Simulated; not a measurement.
Method: DFT PBE, scalar-relativistic, plane waves, PAW. All cells share a 420 eV cutoff and Γ-centred k meshes spaced at most about 0.3 Å⁻¹ (2π included). No spin polarisation in the final relaxations.

All energies are static (0 K, no zero-point motion).

Two relaxed structures of BeZn2O3:

A. Space group P-3m1 (No. 164), trigonal, a = 2.889 Å, c = 7.294 Å. Around Be lie 6 O at 1.94 Å; Zn has 6 O at 2.12–2.14 Å; O on a site of symmetry -3m has 6 Zn at 2.12 Å; O on a site of symmetry 3m has 3 Be at 1.94 Å and 3 Zn at 2.14 Å.

B. Space group I4/mmm (No. 139), tetragonal, a = 3.011 Å, c = 11.984 Å. Around Be lie 2 O at 1.81 Å and 4 O at 2.13 Å; around Zn lie 1 O at 1.97 Å and 5 O at 2.13–2.22 Å; O on a site of symmetry 4mm has 1 Be at 1.81 Å and 5 Zn at 2.13–2.22 Å; O on a site of symmetry 4/mmm is surrounded by 2 Zn at 1.97 Å and 4 Be at 2.13 Å.

Task: Which form is favoured at zero pressure, and by what margin per atom?

Result: A is lower, by 49 meV/atom. A has Be and Zn ordered on rock salt sites, space group P-3m1 (No. 164), 8.8 Å³/atom and a gap of 1.97 eV on its mesh; B has Be and Zn ordered on rock salt sites, space group I4/mmm (No. 139), 9.1 Å³/atom and a gap of 1.57 eV. Counting O atoms around Be and Zn (those within 1.25 times the shortest such distance or 1.15 times the sum of covalent radii; a plus sign parts nearer from farther groups; the shortest distance is added where it is long for a bond), A has Be 6 from 1.9 Å, Zn 6 and B has Be 2+4, Zn 6. Both come from invented guesses. A third cell relaxed alike, in Cmc2_1, lies 271 meV/atom below the lower of the two.

Kohn–Sham gaps at this level usually fall short of measured ones. Cells relaxed within their symmetry can be saddle points.

Time and hardware: 3 of the runs behind this (PBE cell relaxation; inputs of 6 to 12 atoms) needed 32 s to 5.1 min of wall time each, on one thread of AMD EPYC 7R43 (Zen 3). Launch command: `dft run input.yaml --threads 1 --pin off --max-ram 2560MiB --backend cpu --events-out ev --progress --plain --runs-dir out`. The hosts were shared, so the times are rough. The program was a development build.
